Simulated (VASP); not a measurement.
# GaAs: band gap with a hybrid functional, by functional

GaAs, F-43m (no. 216), 2 atoms in the cell.

| Functional | Gap, path and mesh (eV) | Direct gap, path and mesh (eV) | Gap on the mesh (eV) | Direct gap at Γ (eV) | Time (s) |
|---|---|---|---|---|---|
| HSE06 | 1.43 | 1.43 | 1.43 | 1.43 | 1600 |
| HSE03 | 1.26 | 1.26 | 1.26 | 1.26 | 1485 |
| B3LYP | 1.57 | 1.57 | 1.57 | 1.57 | 1468 |
| TPSSh | 1.25 | 1.25 | 1.25 | 1.25 | 1731 |

## Input of the first row

INCAR.step1:
```
  PREC = Accurate
  ENCUT = 450
  EDIFF = 1E-5
  ISMEAR = 0
  SIGMA = 0.02
  LREAL = F
  LASPH = T
  GGA_COMPAT = F
  ALGO = Normal
  NELM = 150
  ISIF = 2
  LWAVE = T
  LCHARG = F
  GGA = PE
  NBANDS = 16
  KPAR = 4
```

INCAR.step2, as INCAR.step1 but for:
```
- EDIFF = 1E-5
- LWAVE = T
+ EDIFF = 1E-6
+ LWAVE = F
+ ISTART = 1
+ LHFCALC = T
+ HFSCREEN = 0.2
+ PRECFOCK = Fast
```

KPOINTS:
```
k-points
0
Gamma
  6 6 6
```

KPOINTS_OPT:
```
path GXWKGLUWLK,UX
6
line-mode
reciprocal
 0.0000000000  0.0000000000  0.0000000000  G
 0.5000000000  0.0000000000  0.5000000000  X

 0.5000000000  0.0000000000  0.5000000000  X
 0.5000000000  0.2500000000  0.7500000000  W

 0.5000000000  0.2500000000  0.7500000000  W
 0.3750000000  0.3750000000  0.7500000000  K

 0.3750000000  0.3750000000  0.7500000000  K
 0.0000000000  0.0000000000  0.0000000000  G

 0.0000000000  0.0000000000  0.0000000000  G
 0.5000000000  0.5000000000  0.5000000000  L

 0.5000000000  0.5000000000  0.5000000000  L
 0.6250000000  0.2500000000  0.6250000000  U

 0.6250000000  0.2500000000  0.6250000000  U
 0.5000000000  0.2500000000  0.7500000000  W

 0.5000000000  0.2500000000  0.7500000000  W
 0.5000000000  0.5000000000  0.5000000000  L

 0.5000000000  0.5000000000  0.5000000000  L
 0.3750000000  0.3750000000  0.7500000000  K

 0.6250000000  0.2500000000  0.6250000000  U
 0.5000000000  0.0000000000  0.5000000000  X
```

POSCAR:
```
GaAs
1.0
    0.0000000000      2.8268500000      2.8268500000
    2.8268500000      0.0000000000      2.8268500000
    2.8268500000      2.8268500000      0.0000000000
As Ga
1 1
Direct
    0.7500000000      0.7500000000      0.7500000000
    0.0000000000      0.0000000000      0.0000000000
```

Commands (each step's output is kept before the next begins):
```
cat potpaw_PBE.64/As/POTCAR potpaw_PBE.64/Ga_d/POTCAR > POTCAR
cp INCAR.step1 INCAR
mpirun -np 4 vasp_std > vasp.out
cp INCAR.step2 INCAR
mpirun -np 4 vasp_std > vasp.out
```

Changes of the last row against the first:
```
(step 2)
- GGA = PE
- HFSCREEN = 0.2
+ METAGGA = TPSS
+ AEXX = 0.1
+ HFRCUT = -1
+ LMIXTAU = True
```

VASP 6.6.1 took 1600 s on 4 cores (AMD EPYC 7R43 (Zen 3)), a shared host.
